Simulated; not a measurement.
**Stability test of a Sc₃Ag cell**

Computed with DFT PBE, scalar-relativistic, plane waves, PAW. Settings: cutoff 420 eV, Γ-centred mesh 10×10×10 on the computed 4-atom cell, Gaussian smearing of 0.10 eV; no spin polarisation.

The cell below (4 atoms, Pm-3m (No. 221)) is relaxed within its symmetry. It is a trial structure, and others of Sc₃Ag can lie lower.

```yaml
crystal:
  lattice:
    - [4.44912, 0.00000, 0.00000]
    - [0.00000, 4.44912, 0.00000]
    - [0.00000, 0.00000, 4.44912]
  atoms:
    - { symbol: Sc, position: [0.00000, 0.50000, 0.50000] }
    - { symbol: Sc, position: [0.50000, 0.00000, 0.50000] }
    - { symbol: Sc, position: [0.50000, 0.50000, 0.00000] }
    - { symbol: Ag, position: [0.00000, 0.00000, 0.00000] }
```

For the test a repeat of it with 8 atoms was strained at random by about 1.5 %, the atoms were moved at random (σ = 0.10 Å), and all was relaxed without symmetry on a coarse k mesh with 0.1 eV smearing.

For metals, differences of a few meV/atom aren't resolved.

(1) What happens?

## Answers

(1) It returns to Pm-3m (No. 221), within 1 meV/atom of the start's energy. So it is a local minimum, stable against the distortions that fit this cell and this draw; softer or longer ones aren't excluded.

Cost: 3 runs of about 7.5 core-minutes in all, on Arm Neoverse V2 (shared hosts).